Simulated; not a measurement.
## Charge transition levels of V started on an Al site in wurtzite AlN

Supercell of 96 atoms (a = 9.341 Å, b = 10.787 Å, c = 9.967 Å, α = 90.00°, β = 90.00°, γ = 90.00°), the single k point (¼, ¼, ¼) without its symmetry partners, the program with PAW and plane waves, without spin–orbit coupling. Each charge state was relaxed with PBEsol; where several starts ran, each row takes the lowest. The valence top and gap of the host come from its small cell on a dense mesh, with the band extrema sought between the mesh points, lined up by the mean potential. Energies hold the monopole and alignment terms (assumed dielectric constant 8.5) and put the Fermi level at the host's valence top.

PBEsol (host gap 4.09 eV):

| charge | energy less that of q = +2 (eV) | moment (μB) | nearest atoms to the placed atom or the middle of the vacant sites (Å) |
| --- | --- | --- | --- |
| +2 | 0.000 | 0.0 | N 1.82, N 1.82, N 1.82, N 1.82 |
| +1 | 1.279 | 1.0 | N 1.88, N 1.88, N 1.88, N 1.90 |
| 0 | 3.424 | 2.0 | N 1.95, N 1.95, N 1.95, N 2.01 |
| −1 | 7.384 | 3.0 | N 2.01, N 2.03, N 2.04, N 2.07 |

Task: Where do the PBEsol transition levels lie? A level (q/q′) is [E(q′) − E(q)]/(q − q′).

Result: Among the charges computed, from the valence top: (+2/+1) at 1.28 eV; (+1/0) at 2.14 eV; (0/−1) at 3.96 eV.

A level within a few tenths of an eV of an edge may be shallow, or near the edge only because that functional's gap is too small. A cell of this size at one k point can't place a shallow carrier.

Each state relaxed from few starts and may have missed a lower structure; the structure can change with the charge, also beyond the atoms listed.

Vanadium on the Al site acts as a deep double donor among the charges computed, with (+2/+1) in the lower part of the gap and (+1/0) near its middle. The neutral centre is isovalent with Al and formally V³⁺, d². Removing electrons gives d¹ and then d⁰, as the moments falling from 2.0 to 1.0 and 0.0 μB show. In the nearly tetrahedral field of the site these electrons probably occupy the e orbitals, which point between the nitrogen neighbours and lie below the antibonding t₂ set. The shortest V–N distance shrinks from 1.95 to 1.82 Å as they leave, in line with stronger attraction and less repulsion between the d shell and the ligands.

A third d electron would have to enter t₂ or pair in e, which suggests why the next level lies much higher. The moment of 3.0 μB would fit high-spin V²⁺, but an acceptor level inside the gap isn't established. The transition levels alone don't show how readily vanadium incorporates or where growth conditions pin the Fermi level.

Wall-clock times, where recorded: PBEsol single point (3 runs), 0.7 to 31 s each on 7 to 8 threads, plus one NVIDIA GB300 GPU for one of the runs; PBEsol relaxation (4 runs, 96 atoms), 4.1 to 7.1 s each on one NVIDIA GB200 GPU, with 8 threads. They ran on 7 to 8 threads of Arm Neoverse V2 (where recorded), plus one NVIDIA GB200 or GB300 GPU for 5 of the runs. This isn't a like-for-like benchmark. Some machines were shared, so the times are rough. The program was a development build.
